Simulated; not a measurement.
## Equation of state of ruthenium, fcc

All numbers below come from an electronic-structure code, DFT, PBEsol, plane waves (420 eV) with PAW, scalar-relativistic. The PAW files were generated under PBE, with cores re-solved for the functional.

The cell is scaled uniformly from the relaxed one, with fractional coordinates and shape fixed. Energies are extrapolated to zero smearing, pressures are those at the given smearing. Magnetic state: spin not included.

```csv
V (Å³/atom),E − E₀ (meV/atom),P (GPa)
11.788,256.6,58.54
12.324,103.7,34.37
12.860,23.1,15.16
13.396,0.0,-0.10
13.932,22.4,-12.20
14.467,80.9,-21.76
15.003,168.0,-29.26
```

(1) Fit a third-order Birch-Murnaghan equation.

Results:

(1) V₀ = 13.38 Å³/atom, B₀ = 341 GPa, B₀′ = 4.8.

Timing: 7 timed runs behind this (PBEsol equation of state) took 0.5 to 0.63 s of wall time each (median 0.55 s), on 2 threads (processor not recorded). The program was a development build.
